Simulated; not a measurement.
## A sheet of AlPCl₂ under strain

A free-standing layer, 4 atoms in a cell of 3.930 × 3.930 Å at 120° (chair type), 4.94 Å between its outer nuclei, built from a prototype, its stability not tested in these runs. The program: PBE+D3(BJ), PAW, 420 eV, 9×9×1 mesh. It is strained by x per cent equally along both axes, atoms relaxed; y is the tensile stress along x per length. The small cell can't ripple, as a free sheet would under compression.

```tsv
x (%)	y (N/m)
-4.0	-3.00
-2.0	-1.39
0.0	0.00
2.0	1.19
4.0	?
7.0	3.33
```

Q: Fit y = c1 x + c2 x² to the other rows, give the stiffness, and predict the missing row.

A: Least squares on the rows shown. y = 0.6493 x − 0.02484 x². The stiffness C11 + C12 is 100 c1 = 65 N/m, and the parabola would peak at x = 13 %, far outside the rows, so that is no strength. At x = 4.0 the fit asked for gives 2.20 N/m. The run gave 2.18 N/m, so the fit is 0.02 N/m too high, a small miss on the scale of the series.

Wall times with 4 atoms in the input, where recorded: PBE+D3(BJ) cell relaxation, 33 s; PBE+D3(BJ) relaxation (5 runs), 51 to 77 s each. They ran on one thread (processor not recorded). The times give a sense of scale, and aren't a controlled comparison. The program was a development build.
